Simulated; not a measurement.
## Two states of CoO

```xyz
4
Lattice="4.3459 2.1730 2.1730 2.1730 4.3459 2.1730 2.1730 2.1730 4.3459" Properties=species:S:1:pos:R:3 pbc="T T T"
Co    0.0000    0.0000    0.0000
Co    4.3459    4.3459    4.3459
O     2.1730    2.1730    2.1730
O     6.5189    6.5189    6.5189
```

Method: LDA, with U_eff = 2.03 eV on Co d (all-electron-ortho-atomic projectors); PAW, plane waves to 420 eV, 7×7×7 Γ-centred mesh, fermi-dirac occupations (width 0.1 eV), atoms fixed.

State A: Co1 up, Co2 down (collinear spin). State B: Co1 up, Co2 up (collinear spin).

Task: Compare the two self-consistent states.

Result: State A is lower by 60.5 meV an atom at zero smearing; in free energy at this smearing B lies +59.9 meV an atom from A.

```csv
state,free energy (meV/atom),largest moment in a small sphere (μB),net moment (μB/cell),gap on mesh (eV),pressure (GPa),largest force (eV/Å)
A,0.0,2.46,0.00,0.98,-22.4,0.00
B,59.9,2.56,5.99,0.51,-19.8,0.09
```

Origin: a known structure type with other elements, at an estimated volume, so it need not be a known compound. Caveats: atoms or cell far from equilibrium; gaps of Fe, Co and Ni magnets come out low on these datasets; the state breaks the symmetry of the cell; an odd or shifted mesh can miss the band edges, so this level's true gap may be smaller.

Cost: of two timed runs behind this (inputs of 4 atoms), the shorter took 39 s of wall time and the longer 98 s, on one thread (processor not recorded). The program was a development build.
